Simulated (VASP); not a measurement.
Write the native input for VASP 6.6.1 that does the following.

```
Task                   : single point
Functional             : PBE
Potentials or basis    : VASP PAW PBE potentials, release 64 (F, K_sv)
Cutoff                 : 520 eV
k mesh                 : 1 × 1 × 1
Occupations            : gaussian, width 0.01 eV
Spin                   : no spin polarisation
Further INCAR settings : ALGO = Fast; EDIFF = 1e-06; NBANDS = 15
```

The structure of FK lies in POSCAR:

```
KF
1.0
   11.0000000000      0.0000000000      0.0000000000
    0.0000000000     10.0000000000      0.0000000000
    0.0000000000      0.0000000000     10.0000000000
F K
1 1
Direct
    0.5871900000      0.4644720000      0.5454470000
    0.4200450000      0.5310540000      0.4580130000
```

The cell isn't the ideal one: atoms moved at random, drawn with an rms of 0.05 Å.

These files were run (other wordings do the same):

INCAR

```
SYSTEM = KF
PREC = Accurate
ENCUT = 520
EDIFF = 1E-6
ISMEAR = 0
SIGMA = 0.01
LREAL = .FALSE.
LASPH = .TRUE.
NELM = 60
ALGO = Fast
ISIF = 2
LWAVE = .FALSE.
LCHARG = .FALSE.
GGA = PE
NBANDS = 15
```

KPOINTS

```
Automatic mesh
0
G
  1 1 1
  0 0 0
```

Potentials or basis: VASP PAW PBE potentials, release 64 (F, K_sv).

Command:

```sh
$ cat potpaw_PBE.64/F/POTCAR potpaw_PBE.64/K_sv/POTCAR > POTCAR
$ mpirun -np 1 vasp_gam > vasp.out
```

Results of the run:

```yaml
Largest_force: 0.394 eV/Å
Gap_between_the_frontier_levels: 3.58 eV
```

Wall time 3.2 min on 1 thread of Intel(R) Xeon(R) Platinum 8375C CPU @ 2.90GHz (Ice Lake) (shared host), peak memory 0.91 GiB.
